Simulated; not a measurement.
## What settings do to one calculation: (10−10) superlattice of 2 and 2 atomic planes of wurtzite ZnSe and CdSe, in-plane a of ZnSe and c/a of ZnSe, 8 atoms

unnamed code (PAW, plane waves), atoms fixed. The base input:

```yaml
crystal:
  lattice:
    - [0.000000, 0.000000, 6.532016]
    - [3.976608, 0.000000, 0.000000]
    - [0.000000, 7.381172, 0.000000]
  atoms:
    - { symbol: Zn, position: [0.982520, 0.985810, 0.314340] }
    - { symbol: Zn, position: [0.500454, 0.501024, 0.151621] }
    - { symbol: Cd, position: [0.997521, 0.504977, 0.785264] }
    - { symbol: Cd, position: [0.503618, 0.989179, 0.624098] }
    - { symbol: Se, position: [0.370345, 0.975570, 0.296021] }
    - { symbol: Se, position: [0.373394, 0.516061, 0.798886] }
    - { symbol: Se, position: [0.854943, 0.495667, 0.157179] }
    - { symbol: Se, position: [0.872943, 0.991860, 0.621191] }
kpoints:
  mp_grid: { grid: [3, 4, 2] }
hamiltonian:
  xc: pbesol
scf:
  occupations: { method: fermi_dirac, width: 0.01 }
output:
  forces: true
  eigenvalues: true
  stress: true
  populations: true
```

Command:

```sh
dft run in.yaml --threads 7 --pin off --max-ram 13300MiB --runs-dir r --events-out ev --progress --plain
```

It converged in 8 iterations and 5.1 s of wall time on 7 threads of a Neoverse-V2 processor, on a host shared with other runs; peak host memory 1 GiB; largest force component 1.66 eV/Å, pressure 5.50 GPa. The cutoff was the default, 420 eV. The base isn't a converged reference: it has few k points, and its atoms are unrelaxed. Each run below changes the keys shown and caps the iterations.

| run | changed | ending | iterations | free energy less the base (meV per atom) | rms change of forces (eV/Å) | change of pressure (GPa) | wall time (s, shared host) |
| --- | --- | --- | --- | --- | --- | --- | --- |
| 1 | mixing beta 0.01, max_iter 80 | converged | 16 | 0.0 | 0.000 | 0.00 | 7 CPU |
| 2 | width 1.0 eV, max_iter 60 | converged | 8 | -290.3 | 0.110 | 2.76 | 7.1 CPU |
| 3 | width 1.0 eV, ecutrho_ratio 8, max_iter 60 | converged | 8 | -290.3 | 0.110 | 2.76 | 7 CPU |
| 4 | dr2_threshold 1e-05, dispersion d4, max_iter 80 | converged | 6 | other zero | 0.001 | -1.25 | 4.3 CPU |
| 5 | max_iter 9, mixing beta 1.5, xc pbe | refused | – | – | – | – | – |
| 6 | dispersion d3bj, max_iter 100, k points the single k point (½, ½, ½) | converged | 10 | other zero | 0.785 | -5.00 | 1.5 CPU |
| 7 | ecutwfc 300 eV, max_iter 60, total_charge 1 | converged | 12 | other zero | 0.093 | -0.80 | 3.5 CPU |
| 8 | dispersion d4, max_iter 50 | converged | 8 | other zero | 0.001 | -1.25 | 4.3 CPU |

«Other zero»: another functional, charge or dispersion term moves the zero of energy, so the difference says nothing of accuracy.

Q: Which changes leave the result alone, and which of the same physical model moves the forces most?

A: The forces move by under 0.002 eV/Å in run 1. Run 3 (width 1.0 eV, ecutrho_ratio 8, max_iter 60) moves them most among the runs with the same functional, charge and dispersion term, by 0.110 eV/Å.

Q: Why did some runs give no result?

A: - run 5: invalid value for `scf.mixing.beta`: must be finite and in (0, 1]; got 1.5
